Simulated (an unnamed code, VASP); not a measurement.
**Ag (Ag strained to the junction's net) in two plane-wave programs**

Aim: how closely do two programs agree when they are given the same cell, functional and k mesh? The structure shown is the end of the unnamed-code relaxation below.

Method: plane waves, with VASP 6.6.1 beside it; PBE, in the unnamed code.

### Step 1. The structure

The structure is trigonal, space group R-3m (No. 166). The conventional cell has a = 3.090 Å, b = 3.090 Å, c = 6.848 Å, α = 90.00°, β = 90.00°, γ = 120.00°. Nearest to Ag lie 12 Ag at 2.90 to 3.09 Å.

### Step 2. The unnamed code: relaxation, PBE

The unnamed code runs on its default PAW (the set named soft_2) files.

This run makes the geometry at which the two programs are then compared.

The input, input.yaml:

```yaml
crystal:
  lattice:
    - [3.09, 0.0, 0.0]
    - [-1.545, 2.6760184977, 0.0]
    - [0.0, 0.0, 6.9213721338]
  atoms:
    - { symbol: Ag, position: [0.0, 0.0, 0.0] }
    - { symbol: Ag, position: [0.3333333333, 0.6666666667, 0.3333333333] }
    - { symbol: Ag, position: [0.6666666667, 0.3333333333, 0.6666666667] }
kpoints:
  mp_grid: { grid: [12, 12, 5] }
scf:
  occupations: { method: fermi_dirac, width: 0.1 }
  max_iter: 150
hamiltonian:
  xc: pbe
relax:
  f_tol: 0.01
  max_steps: 40
  cell: { fix: [a, b, angles] }
```

Run with:

```console
$ dft run input.yaml --threads 4 --pin off --max-ram 12288MiB --backend cpu --events-out ev --progress --plain --runs-dir out
```

Numbers of over 12 decimals in the logs are rounded to 6 here.

Log:

```text
Engine: dft, aarch64-unknown-linux-gnu
Pseudopotentials: kind: paw
Pseudopotential: Ag, paw, valence charge 19, recommended cutoff 420 eV (normal), Ag.paw
Functional definition: PBE
  parameter kappa = 0.804
  parameter beta = 0.066725
  exchange = pbe_x(kappa = kappa, mu = beta*pi^2/3)
  correlation = pbe_c(beta = beta)
Crystal: 3 atoms, lattice volume = 57.232 Å³
Basis set: ecut = 420 eV, 1115 PW (Γ), exchange–correlation on 48×48×96 points (8 copies of the dense FFT grid, shifted against one another)
Bands: 35, of which v1, the nominal top of the filled ones, is band 29 counted from 1 (28 counted from 0)
Symmetry: 36 space group operations
Space group: R-3m (ITA 166), of the structure as read, at distance tolerance 3.9e-5 Å
k-points: 81 of 720
Non-local potential: Ag, projectors of the file, l = 0: 3, l = 1: 2, l = 2: 2, l = 3: 1
PAW form: soft (Blöchl's): semilocal exchange-correlation on the pseudo side does not see the compensation charge
PAW one-centre angular grid: Ag, 590 points (default); XC on 64 Gauss nodes
Initial density: superposition of atomic densities (neutral atoms: chi_scale 0, normalization atom), corrected by the library's trained network
Initial wavefunctions: pseudopotential atomic-orbital guess
Functional: x = pbe(κ = 0.804, μ = 0.219515), c = pbe(β = 0.066725)
SCF iter   1: F=—  HF=-22771.564144 eV  |F-HF|=—  |Δ(HF+E_count)|=         —  Δρ=9.39e-4  dr2=2.49e-4  ethr=1.77e-3  ⟨swp⟩=5.5  Hψ=9532  notcnv=0  defer=20
preconditioner: auto → Kerker (q_TF=auto, 2.726 Å⁻¹)  [metal: Δε(μ)=0.033 eV  Ē_g=10.774 eV  σ=0.100 eV  W_gap=0.08  n_scr=24 (ndim 8)  ℏωp=28.2 eV  f_vac=0.000  D(μ)=0.92/eV (n_scr^D=2)]
SCF iter   2: F=—  HF=-22771.565158 eV  |F-HF|=—  |Δ(HF+E_count)|=   1.01e-3  Δρ=4.31e-4  dr2=3.03e-5  ethr=4.37e-7  ⟨swp⟩=2.8  Hψ=6101  notcnv=0  defer=23
SCF iter   3: F=—  HF=-22771.565251 eV  |F-HF|=—  |Δ(HF+E_count)|=   9.22e-5  Δρ=1.49e-4  dr2=4.06e-6  ethr=5.31e-8  ⟨swp⟩=2.0  Hψ=4076  notcnv=0  defer=23
SCF iter   4: F=—  HF=-22771.565263 eV  |F-HF|=—  |Δ(HF+E_count)|=   1.22e-5  Δρ=2.27e-5  dr2=2.23e-7  ethr=7.12e-9  ⟨swp⟩=2.0  Hψ=4094  notcnv=0  defer=23
iter 5 did not close the SCF: its close was put off for the readings that it lacked (scf_convergence_deferred on its scf_iter line)
SCF iter   5: F=-22771.565263 eV  HF=-22771.565263 eV  |F-HF|=7.75e-10  |Δ(HF+E_count)|=   5.61e-8  Δρ=5.09e-6  dr2=1.20e-8  ethr=3.91e-10  ⟨swp⟩=2.1  Hψ=4129  notcnv=0  defer=23
SCF iter   6: F=-22771.565263 eV  HF=-22771.565263 eV  |F-HF|=1.35e-10  |Δ(HF+E_count)|=   2.32e-9  Δρ=9.17e-7  dr2=4.06e-10  ethr=2.11e-11  ⟨swp⟩=1.7  Hψ=8388  notcnv=0
SCF 1 converged in 6 iterations: F = -22771.565263 eV  dr2 = 4.06e-10
  greatest PAW one-centre occupation: 1.000 electrons in one spin orbital (limit 2), on the Ag atom at site 2 (counted from 0), in its partial waves of l = 0
relax step   1: F+E_penalty+E_count = -22771.56526271 eV  Δ(F+E_penalty+E_count) = +0.000e0 eV  max|allowed force component| = 1.606e-26 eV/Å  Δτ_max = 0.0000 Å  P = -4.390 GPa  Ω = 57.232 Å³  fix = [a, b, alpha, beta, gamma]  reactions: a -5.901, b -5.901 GPa  (6 SCF iters, dr2 threshold 1.00e-7 eV, accepted)
[...]
relax step   2: F+E_penalty+E_count = -22771.56811956 eV  Δ(F+E_penalty+E_count) = -2.857e-3 eV  max|allowed force component| = 8.757e-27 eV/Å  Δτ_max = 0.0000 Å  P = -3.475 GPa  Ω = 56.566 Å³  energy of the carried Pulay correction = +2.534e-4 eV  fix = [a, b, alpha, beta, gamma]  reactions: a -5.282, b -5.282 GPa  (5 SCF iters, dr2 threshold 3.00e-7 eV, accepted)
[...]
relax step   3: F+E_penalty+E_count = -22771.56812184 eV  Δ(F+E_penalty+E_count) = -2.286e-6 eV  max|allowed force component| = 5.325e-27 eV/Å  Δτ_max = 0.0000 Å  P = -3.564 GPa  Ω = 56.628 Å³  energy of the carried Pulay correction = +2.297e-4 eV  fix = [a, b, alpha, beta, gamma]  reactions: a -5.343, b -5.343 GPa  (4 SCF iters, dr2 threshold 4.92e-8 eV, accepted)
[...]
relax step   4: F+E_penalty+E_count = -22771.56788420 eV  Δ(F+E_penalty+E_count) = +2.376e-4 eV  max|allowed force component| = 2.150e-29 eV/Å  Δτ_max = 0.0000 Å  P = -3.561 GPa  Ω = 56.628 Å³  fix = [a, b, alpha, beta, gamma]  reactions: a -5.341, b -5.341 GPa  stress off target by 1.23e-3 GPa on what of the cell is left free  SCF on the basis re-selected at this cell (its energy is not comparable with the rows above)  (5 SCF iters)
basis re-selected at this cell: Δ(F+E_penalty+E_count) = +2.376e-4 eV, ΔP = +0.003 GPa vs the last step (what re-selecting the basis moved, of the pressure what is left beyond the Pulay correction that the steps carried, after the strain that the cell walked since its last selection, with what the two solves' SCF thresholds leave and, on support functions, any second-order correction that the steps lacked; it is no m [...]
SCF converged after 5 iterations
Free energy (F): -22771.567884 eV
Harris-Foulkes:  -22771.567884 eV  (|F-HF|=7.28e-12)
Internal energy: -22771.538902 eV  (E = F + TS)
E sigma→0 (E₀):  -22771.553393 eV
Entropy (-TS):   -0.028982 eV (-9.661 meV/atom)
Fermi energy:    15.200787 eV
--- Per-component energies (eV) ---
  E_band       = -812.135668
  E_kinetic    = 1579.472942
  E_local      = -7073.623403  (includes V_loc(G=0)·N_el)
  E_nonlocal   = 240.750720
  E_hartree    = 3189.647463
  E_xc         = -553.032048
  E_vxc        = -702.499599  (∫ρ·V_xc dr)
  E_paw        = -11706.605974  (= ΣΔE_a)
  E_vpaw       = -1235.532138  (= ΣTr[D̂ρ^β])
  E_aug_tail   = 0.000937  (compensation charges beyond the density's cutoff)
  E_ewald      = -8448.149539
  E_smearing   = -0.028982  (= −TS)
  E_closure    = -0.000000  (closes the sum)
  Σ components = -22771.567884   (vs F -22771.567884, Δ=0.00e0)
--- Forces (eV/Å), atoms counted from 1 ---
  atom   1  Ag     0.00000000     0.00000000     0.00000000
  atom   2  Ag     0.00000000     0.00000000     0.00000000
  atom   3  Ag     0.00000000     0.00000000    -0.00000000
  max |Σ_I F_I| component: 6.36e-29 eV/Å
--- Stress (GPa, compression-positive) ---
       -5.340949      -0.000000      -0.000000
       -0.000000      -5.340949      -0.000000
       -0.000000      -0.000000      -0.001226
  P = ⅓ Tr σ = -3.5610 GPa (-35.610 kbar)
--- Relaxed structure (3 steps of the walk, 3 accepted, 1 SCFs on fresh bases) ---
  F+E_penalty+E_count = -22771.56788420 eV   max|allowed force component| = 2.150e-29 eV/Å   (the final SCF, on the basis selected at the relaxed cell)
  cell:  # Å, volume = 56.6280 Å³
    - [3.090000, 0, 0]
    - [-1.545000, 2.676018, 0]
    - [0, 0, 6.848312]
  atoms:
    - { symbol: Ag, position: [0, 0, 0] }
    - { symbol: Ag, position: [0.333333, 0.666667, 0.333333] }
    - { symbol: Ag, position: [0.666667, 0.333333, 0.666667] }
```

Wall time 6.3 s (4 threads of Arm Neoverse V1, shared host); peak memory 0.43 GiB.

### Step 3. VASP: single point, PBE

The same cell, functional, mesh and smearing now go to VASP, with its own data sets.

Lines of VASP's logs that name or quote its potential files are left out.

The input, INCAR:

```
PREC     = Accurate       # precision mode
ENCUT    = 520            # plane-wave cutoff, eV
EDIFF    = 1E-6           # SCF threshold, eV
ISMEAR   = -1             # smearing method
SIGMA    = 0.1            # smearing width, eV
LREAL    = F              # projectors in reciprocal space
LASPH    = T              # aspherical terms in the spheres
NELM     = 80             # most SCF steps
ALGO     = Normal         # electronic algorithm
ISIF     = 2              # what is computed and relaxed
LWAVE    = F              # write WAVECAR
LCHARG   = F              # write CHGCAR
GGA      = PE             # functional
NBANDS   = 24             # bands
```

The input, POSCAR:

```
Ag
1.0
    3.0900000000      0.0000000000      0.0000000000
   -1.5450000000      2.6760184977      0.0000000000
    0.0000000000      0.0000000000      6.8483119373
Ag
3
Direct
    0.0000000000      0.0000000000      0.0000000000
    0.3333333333      0.6666666667      0.3333333333
    0.6666666667      0.3333333333      0.6666666667
```

The input, KPOINTS:

```
Automatic mesh
0
Gamma
  12 12 5
```

Potentials, in the order of the species: Ag (PBE family, release 64).

Run with:

```console
$ mpirun -np 1 vasp_std > vasp.out
```

Log:

```text
[banner, memory and clock lines left out]
POSCAR found type information on POSCAR Ag
 POSCAR found :  1 types and       3 ions
 LDA part: xc-table for (Slater+PW92), standard interpolation
 POSCAR, INCAR and KPOINTS ok, starting setup
 FFT: planning ... GRIDC
 FFT: planning ... GRID_SOFT
 FFT: planning ... GRID
 WAVECAR not read
 entering main loop
N       E                     dE             d eps       ncg     rms          rms(c)
DAV:   1     0.204302399095E+03    0.20430E+03   -0.16365E+04  3912   0.131E+03
DAV:   2    -0.527208442363E+01   -0.20957E+03   -0.19471E+03  4032   0.301E+02
DAV:   3    -0.871456733815E+01   -0.34425E+01   -0.34298E+01  4664   0.446E+01
DAV:   4    -0.872815257051E+01   -0.13585E-01   -0.13585E-01  4256   0.270E+00
DAV:   5    -0.872830125441E+01   -0.14868E-03   -0.14868E-03  4688   0.308E-01    0.707E+00
DAV:   6    -0.808092699603E+01    0.64737E+00   -0.19235E+00  4096   0.126E+01    0.481E+00
DAV:   7    -0.806696469237E+01    0.13962E-01   -0.19293E-02  4352   0.102E+00    0.286E+00
DAV:   8    -0.806066123624E+01    0.63035E-02   -0.18192E-03  4360   0.335E-01    0.100E-01
DAV:   9    -0.806068435759E+01   -0.23121E-04   -0.34546E-05  4648   0.392E-02    0.291E-02
DAV:  10    -0.806070745045E+01   -0.23093E-04   -0.14599E-05  4408   0.325E-02    0.393E-03
DAV:  11    -0.806070781745E+01   -0.36701E-06   -0.29360E-07  2968   0.457E-03
   1 F= -.80607078E+01 E0= -.80462298E+01  d E =-.289560E-01
```

OUTCAR, selected parts (step 3):

```text
 ion  position               nearest neighbor table
   1  0.000  0.000  0.000-   2 2.90   3 2.90   3 2.90   2 2.90   3 2.90   2 2.90
   2  0.333  0.667  0.333-   1 2.90   1 2.90   1 2.90   3 2.90   3 2.90   3 2.90
   3  0.667  0.333  0.667-   1 2.90   1 2.90   1 2.90   2 2.90   2 2.90   2 2.90

   3 primitive cells build up your supercell.

   3 primitive cells build up your supercell.

----------------------------------------------------------------------------------------

  volume of cell :      18.8760

  direct lattice vectors                    reciprocal lattice vectors
     1.545000000  0.892006166 -2.282770646     0.323624595  0.186844747 -0.146021386
     0.000000000 -1.784012332 -2.282770646     0.000000000 -0.373689495 -0.146021386
    -1.545000000  0.892006166 -2.282770646    -0.323624596  0.186844747 -0.146021386

 Following reciprocal coordinates:
            Coordinates               Weight
  0.000000  0.000000  0.000000      1.000000
  0.083333 -0.000000  0.000000      6.000000
  0.166667 -0.000000  0.000000      6.000000
  0.250000 -0.000000  0.000000      6.000000
  0.333333 -0.000000  0.000000      6.000000
  0.416667 -0.000000  0.000000      6.000000
  0.500000 -0.000000  0.000000      3.000000
  0.083333  0.083333  0.000000      6.000000
  0.166667  0.083333  0.000000     12.000000
  0.250000  0.083333  0.000000     12.000000
  0.333333  0.083333  0.000000     12.000000
  0.416667  0.083333  0.000000     12.000000
  0.166667  0.166667  0.000000      6.000000
  0.250000  0.166667  0.000000     12.000000
  0.333333  0.166667  0.000000     12.000000
[...]
8       2.8933      2.00000
      9       3.1905      2.00000
     10       3.1905      2.00000
     11       3.7415      2.00000
     12       3.9405      2.00000
     13       3.9405      2.00000
     14       3.9878      2.00000
     15       4.1854      2.00000
     16       7.9257      0.00065
     17       7.9257      0.00065
     18       9.9427      0.00000
     19      11.7744      0.00000
     20      11.7744      0.00000
     21      12.8901      0.00000
     22      13.7530      0.00000
     23      17.2637      0.00000
     24      17.2637      0.00000

 k-point    17 :       0.2500    0.2500    0.0000
  band No.  band energies     occupation
      1       1.6773      2.00000
      2       1.6773      2.00000
      3       1.9716      2.00000
      4       2.0336      2.00000
      5       2.0336      2.00000
      6       2.3976      2.00000
      7       2.6451      2.00000
      8       3.0739      2.00000
      9       3.0739      2.00000
     10       3.3472      2.00000
     11       3.5660      2.00000
     12       3.6266      2.00000
     13       3.6266      2.00000
     14       4.0829      2.00000
     15       4.0829      2.00000
     16       6.1162      1.99992
     17       9.5506      0.00000
     18       9.5506      0.00000
     19      11.6982      0.00000
     20      11.6982      0.00000
     21      15.4370      0.00000
     22      15.5895      0.00000
     23      15.7535      0.00000
     24      15.7535      0.00000

 k-point    18 :       0.3333    0.2500    0.0000
  band No.  band energies     occupation
      1       1.5453      2.00000
      2       1.7431      2.00000
      3       1.8611      2.00000
      4       1.9460      2.00000
      5       2.2614      2.00000
      6       2.4502      2.00000
      7       2.6869      2.00000
      8       2.9040      2.00000
      9       3.2992      2.00000
     10       3.3944      2.00000
     11       3.4642      2.00000
     12       3.7451      2.00000
     13       3.7926      2.00000
     14       3.9985      2.00000
     15       4.0859      2.00000
     16       7.6510      0.01012
     17       9.5104      0.00000
     18      10.7828      0.00000
     19      11.2806      0.00000
     20      11.3021      0.00000
     21      13.2781      0.00000
     22      13.9829      0.00000
     23      15.2686      0.00000
     24      15.3499      0.00000

 k-point    19 :       0.3333    0.3333    0.0000
  band No.  band energies     occupation
      1       1.6953      2.00000
      2       1.6953      2.00000
      3       1.6953      2.00000
      4       2.2556      2.00000
      5       2.2556      2.00000
      6       2.2556      2.00000
      7       2.9315      2.00000
      8       2.9315      2.00000
      9       2.9315      2.00000
     10       3.5874      2.00000
     11       3.5874      2.00000
     12       3.5874      2.00000
     13       3.9235      2.00000
     14       3.9235      2.00000
     15       3.9235      2.00000
     16       9.3516      0.00000
     17       9.3516      0.00000
     18       9.3516      0.00000
     19      12.3848      0.00000
     20      12.3848      0.00000
     21      12.3848      0.00000
     22      13.9924      0.00000
     23      13.9924      0.00000
     24      13.9924      0.00000

 [... further k-points ...]

------------------------ aborting loop because EDIFF is reached ----------------------------------------

  FORCE on cell =-STRESS in cart. coord.  units (eV):
  Direction    XX          YY          ZZ          XY          YZ          ZX
  --------------------------------------------------------------------------------------
  augment   276.83105   276.83105   275.66473    -0.00001    -0.00000     0.00000
  -------------------------------------------------------------------------------------
  Total       -1.9098036     -1.9098036     -0.0313964     -0.0000000      0.0000000      0.0000000
  in kB      -54.0341290    -54.0341290     -0.8883000     -0.0000000      0.0000000      0.0000000
  external PRESSURE =     -36.3188526 kB  Pullay stress =       0.0000000 kB

 VOLUME and BASIS-vectors are now :
 -----------------------------------------------------------------------------
  energy-cutoff  :      520.00
  volume of cell :       56.63
      direct lattice vectors                 reciprocal lattice vectors
     3.090000000  0.000000000  0.000000000     0.323624595  0.186844747  0.000000000
    -1.545000000  2.676018498  0.000000000     0.000000000  0.373689495  0.000000000
     0.000000000  0.000000000  6.848311937     0.000000000  0.000000000  0.146021386

 POSITION                                       TOTAL-FORCE (eV/Angst)
 -----------------------------------------------------------------------------------
      0.00000      0.00000      0.00000         0.000000      0.000000      0.000000
     -0.00000      1.78401      2.28277        -0.000000     -0.000000     -0.000000
      1.54500      0.89201      4.56554         0.000000      0.000000      0.000000
 -----------------------------------------------------------------------------------
    total drift:                               -0.000000      0.000000      0.000000

  FREE ENERGIE OF THE ION-ELECTRON SYSTEM (eV)
  ---------------------------------------------------
  free  energy   TOTEN  =        -8.0607078175 eV

  energy  without entropy=       -8.0317518336  energy(sigma->0) =       -8.04622983

[... 5 further parts left out ...]
```

The run ends at a pressure of -3.63 GPa.

### Step 4. Differences

Known differences besides the potentials themselves: the data sets hold 57 valence electrons in the unnamed code (on its default PAW (the set named soft_2) files) and 33 in VASP; the cutoff is 420 eV in the unnamed code and 520 eV in VASP; the unnamed code's pressure holds a Pulay correction, VASP's none. Total energies have different zeros and are not compared.

Compared:

| quantity | unnamed code | VASP | difference |
| --- | --- | --- | --- |
| pressure (GPa) | -3.56 | -3.63 | +0.07 |

### Step 5. Outcome

```
difference in pressure (single point, PBE) : 0.071 GPa
```

**Reading.** The difference in pressure is 0.071 GPa (single point, PBE), within the 1 GPa picked in this series as the mark of a large difference. The data sets hold unlike numbers of valence electrons (57 in the unnamed code and 33 in VASP), so part of the differences may come from the potentials. 1 further pair of this series is not shown here. Such differences can come from data sets, numerical settings and the points named under the comparisons, not from the functional's error against experiment.

[Lines on the potential files, build, host, timing and source positions are cut from VASP's logs without a mark.]

[Logs are printed without paths, hosts, clocks, repeated set-up lines and the standing remarks that a program may print on its own settings, such as how far it seeks lower states.]

[Hosts, paths, dates, database ids (printed as entryN), source tags and the programs' standing remarks are cut or masked in the printed files.]

[VASP runs that did not converge can be left out without a line of their own.]
